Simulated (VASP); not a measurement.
A run of VASP 6.6.1:

Contents of INCAR:

```
SYSTEM = HBr
PREC = Accurate
ENCUT = 520
EDIFF = 1E-6
ISMEAR = -1
SIGMA = 0.1
LREAL = .False.
LASPH = .True.
NELM = 100
ALGO = Normal
ISIF = 2
LWAVE = .False.
LCHARG = .False.
GGA = PE
NBANDS = 26
```

KPOINTS

```
Automatic mesh
0
Gamma
  3 4 3
  0 0.5 0
```

File POSCAR:

```
HBr
1.0
   -5.7113260000      2.8967070000      3.1621100000
   -0.0108980000     -2.8948710000      3.1404320000
    5.7116110000      2.9184560000      3.1424010000
H Br
4 4
Direct
    0.0494160000      0.0272790000      0.0079780000
    0.9497350000      0.4473130000      0.5087260000
    0.4971750000      0.5674820000      0.9627190000
    0.5275140000      0.0074040000      0.4732770000
    0.2786970000      0.5588500000      0.2618190000
    0.2360570000      0.0654970000      0.7514150000
    0.7572100000      0.0915760000      0.3031050000
    0.7277160000      0.5487040000      0.7758890000
```

Potentials or basis: VASP PAW PBE potentials, release 64 (H, Br).

Run with:

```sh
$ cat potpaw_PBE.64/H/POTCAR potpaw_PBE.64/Br/POTCAR > POTCAR
$ mpirun -np 1 vasp_std > vasp.out
```

Hardware: 1 thread of AMD EPYC 9R45 (Zen 5) (shared host).

Estimate the wall time of this run.

It took 57 s on 1 thread of AMD EPYC 9R45 (Zen 5) (shared host), peak memory 0.28 GiB. Counts: scf iterations 15, k points 18.
